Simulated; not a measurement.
An input:

```yaml
crystal:
  lattice:
    - [2.3570674986, 0.0, 0.0]
    - [0.0, 2.3570674986, 0.0]
    - [0.0, 0.0, 2.3570674986]
  atoms:
    - { symbol: Mn, position: [0.0, 0.0, 0.0] }
hamiltonian:
  xc: revpbe
  pseudopotentials:
    kind: paw
    paw:
      Mn: "pseudopotentials/Mn.paw"
basis:
  ecutwfc: 420
  fft_grid_basis: typed
kpoints:
  mp_grid: { grid: [15, 15, 15], shift: [0, 0, 0] }
magnetization:
  spin_polarized: false
scf:
  occupations: { method: fermi_dirac, width: 0.1 }
  lower_state_search: "off"
output:
  stress: true
```

Terminal output

```
Engine: dft, aarch64-unknown-linux-gnu
Pseudopotentials: kind: paw
Pseudopotential: Mn, paw, valence charge 15, recommended cutoff 420 eV (normal) 
Functional definition: revPBE
  parameter kappa = 1.245
  parameter beta = 0.06672455060314922
  exchange = pbe_x(kappa = kappa, mu = beta*pi^2/3)
  correlation = pbe_c(beta = beta)
Crystal: 1 atoms, lattice volume = 13.095 Å³
Basis set: ecut = 420 eV, 251 PW (Γ)
Bands: 12, of which v1, the nominal top of the filled ones, is band 8 counted from 1 (7 counted from 0)
Symmetry: 48 space group operations
Space group: Pm-3m (ITA 221), of the structure as read, at distance tolerance 2.4e-5 Å
k-points: 120 of 3375
Non-local potential: Mn, projectors of the file, l = 0: 3, l = 1: 2, l = 2: 3, l = 3: 1
PAW form: soft (Blöchl's): semilocal exchange-correlation on the pseudo side does not see the compensation charge
PAW frozen core: Mn, regenerated for the run's functional, and the local potential with it (the file was generated under x = pbe(κ = 0.804, μ = 0.2195149727645171), c = pbe(β = 0.06672455060314922))
PAW one-centre angular grid: Mn, 590 points (default); XC on 64 Gauss nodes
Initial density: superposition of atomic densities (neutral atoms: chi_scale 0, normalization atom), corrected by the library's trained network
Initial wavefunctions: pseudopotential atomic-orbital guess
Functional: x = revpbe(κ = 1.245, μ = 0.2195149727645171), c = pbe(β = 0.06672455060314922)
SCF iter   1: F=—  HF=-3901.155492 eV  |F-HF|=—  |Δ(HF+E_count)|=         —  Δρ=3.82e-3  dr2=4.49e-4  ethr=1.77e-3  ⟨swp⟩=3.9  Hψ=6814  notcnv=0
SCF iter   2: F=—  HF=-3901.155725 eV  |F-HF|=—  |Δ(HF+E_count)|=   2.33e-4  Δρ=2.20e-3  dr2=1.54e-4  ethr=2.99e-6  ⟨swp⟩=2.1  Hψ=3021  notcnv=0
SCF iter   3: F=—  HF=-3901.155862 eV  |F-HF|=—  |Δ(HF+E_count)|=   1.37e-4  Δρ=1.41e-4  dr2=1.15e-6  ethr=1.03e-6  ⟨swp⟩=2.3  Hψ=1838  notcnv=0
SCF iter   4: F=—  HF=-3901.155857 eV  |F-HF|=—  |Δ(HF+E_count)|=   5.79e-6  Δρ=3.85e-5  dr2=1.23e-7  ethr=7.65e-9  ⟨swp⟩=2.1  Hψ=2297  notcnv=0
iter 5 did not close the SCF: its close was put off for the readings that it lacked (scf_convergence_deferred on its scf_iter line)
SCF iter   5: F=-3901.155857 eV  HF=-3901.155857 eV  |F-HF|=2.39e-10  |Δ(HF+E_count)|=   1.28e-8  Δρ=4.77e-6  dr2=1.40e-9  ethr=8.17e-10  ⟨swp⟩=2.2  Hψ=1764  notcnv=0
SCF iter   6: F=-3901.155857 eV  HF=-3901.155857 eV  |F-HF|=6.63e-10  |Δ(HF+E_count)|=  4.59e-10  Δρ=2.78e-6  dr2=5.91e-10  ethr=9.31e-12  ⟨swp⟩=1.9  Hψ=4521  notcnv=0
SCF 1 converged in 6 iterations: F = -3901.155857 eV  dr2 = 5.91e-10
SCF converged after 6 iterations
Free energy (F): -3901.155857 eV
Harris-Foulkes:  -3901.155857 eV  (|F-HF|=6.63e-10)
Internal energy: -3901.085591 eV  (E = F + TS)
E sigma→0 (E₀):  -3901.120724 eV
Entropy (-TS):   -0.070266 eV (-70.266 meV/atom)
Fermi energy:    16.401520 eV
--- Per-component energies (eV) ---
  E_band       = -216.087303
  E_kinetic    = 306.862159
  E_local      = -1842.977989  (includes V_loc(G=0)·N_el)
  E_nonlocal   = 239.634691
  E_hartree    = 761.845708
  E_xc         = -113.959877
  E_vxc        = -145.764636  (∫ρ·V_xc dr)
  E_paw        = -1302.443230  (= ΣΔE_a)
  E_vpaw       = -297.534279  (= ΣTr[D̂ρ^β])
  E_aug_tail   = -0.000009  (compensation charges beyond the density's cutoff)
  E_ewald      = -1950.011511
  E_core_change = -0.035532  (= ΣΔE_core)
  E_smearing   = -0.070266  (= −TS)
  E_closure    = 0.000000  (closes the sum)
  Σ components = -3901.155857   (vs F -3901.155857, Δ=0.00e0)
--- Stress (GPa, compression-positive) ---
      -13.012579       0.000000       0.000000
        0.000000     -13.012579       0.000000
        0.000000       0.000000     -13.012579
  P = ⅓ Tr σ = -13.0126 GPa (-130.126 kbar)
```

The revPBE equation of state behind this needed 0.72 s on 2 threads of Arm Neoverse V2. The host was shared, and the program was a development build.
